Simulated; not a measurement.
Rocksalt MgTe was put through the program (plane waves). It starts from a guessed cell.

The cell given to it:
```xyz
2
Lattice="0.0000 2.9092 2.9092 2.9092 0.0000 2.9092 2.9092 2.9092 0.0000" Properties=species:S:1:pos:R:3 pbc="T T T"
Mg    0.0000    0.0000    0.0000
Te    2.9092    2.9092    2.9092
```

The output, standing remarks left out:
```
Functional definition: PBE
  parameter kappa = 0.804
  parameter beta = 0.06672455060314922
  exchange = pbe_x(kappa = kappa, mu = beta*pi^2/3)
  correlation = pbe_c(beta = beta)
Crystal: 2 atoms, lattice volume = 49.245 Å³
Basis set: ecut = 420 eV, 941 PW (Γ)
Bands: 17, of which v1, the nominal top of the filled ones, is band 13 counted from 1 (12 counted from 0)
Symmetry: 48 space group operations
Space group: Fm-3m (ITA 225)
k-points: 29 of 512
preconditioner: auto → none  [insulator: Δε(μ)=0.465 eV  σ=0.020 eV  ℏωp=15.0 eV]
SCF 1 converged in 6 iterations: F = -8905.342684 eV  dr2 = 5.88e-9
relax step 1: F+E_penalty+E_count = -8905.34268411 eV  P = +4.360 GPa  Ω = 49.245 Å³
SCF 2 converged in 5 iterations: F = -8905.384736 eV  dr2 = 1.22e-7
relax step 2: F+E_penalty+E_count = -8905.38473556 eV  P = -1.513 GPa  Ω = 55.253 Å³
SCF 3 converged in 5 iterations: F = -8905.394065 eV  dr2 = 6.74e-9
relax step 3: F+E_penalty+E_count = -8905.39406488 eV  P = -0.198 GPa  Ω = 53.570 Å³
SCF 4 converged in 4 iterations: F = -8905.394230 eV  dr2 = 4.48e-9
relax step 4: F+E_penalty+E_count = -8905.39422975 eV  P = -0.010 GPa  Ω = 53.350 Å³
SCF 5 converged in 5 iterations: F = -8905.394600 eV  dr2 = 1.84e-11
relax step 5: F+E_penalty+E_count = -8905.39460018 eV  P = -0.014 GPa  Ω = 53.350 Å³  (SCF on a basis re-selected at this cell)
Free energy (F): -8905.394600 eV
Fermi energy:    7.723368 eV
--- Per-component energies (eV) ---
  E_band       = -605.218926
  E_kinetic    = 256.894175
  E_local      = -2807.940674
  E_nonlocal   = -214.441679
  E_hartree    = 1356.412963
  E_xc         = -153.618350
  E_vxc        = -142.075334
  E_paw        = -4956.029851
  E_vpaw       = -410.481108
  E_ewald      = -2386.671003
--- Forces (eV/Å), atoms counted from 1 ---
  atom   1  Mg      0.00000      0.00000      0.00000
  atom   2  Te      0.00000      0.00000      0.00000
--- Stress (GPa, compression-positive) ---
       -0.013897       0.000000       0.000000
        0.000000      -0.013897       0.000000
        0.000000       0.000000      -0.013897
  P = ⅓ Tr σ = -0.0139 GPa (-0.139 kbar)
--- Relaxed structure (4 steps of the walk, 4 accepted, 1 SCFs on fresh bases) ---
  F+E_penalty+E_count = -8905.39460018 eV
  cell:  # Å, volume = 53.3497 Å³
    - [0.000000, 2.987909, 2.987909]
    - [2.987909, 0.000000, 2.987909]
    - [2.987909, 2.987909, 0.000000]
  atoms:
    - { symbol: Mg, position: [0.000000, 0.000000, 0.000000] }
    - { symbol: Te, position: [0.500000, 0.500000, 0.500000] }
```

Question: Which of these blocks stood in the input: relax, gw, phonons, dielectric, magnetization (spin_orbit)?

Answer: relax. The relax steps with a changing cell volume need the relax block with cell.

Question: Which k mesh was typed?

Answer: 8×8×8, Γ-centred.

Question: How were the bands filled?

Answer: With smearing of width σ = 0.02 eV (Fermi-Dirac in this run).

Run as `dft run input.yaml --threads 2 --pin off --max-ram 2211MiB --backend cpu --events-out ev --progress --plain --runs-dir out`. Wall time 2.7 s on 2 threads of Arm Neoverse V2 (shared host); peak host memory 0.32 GiB.

These are computed values for a spin-unpolarised cell that may be hypothetical; none is a measurement.
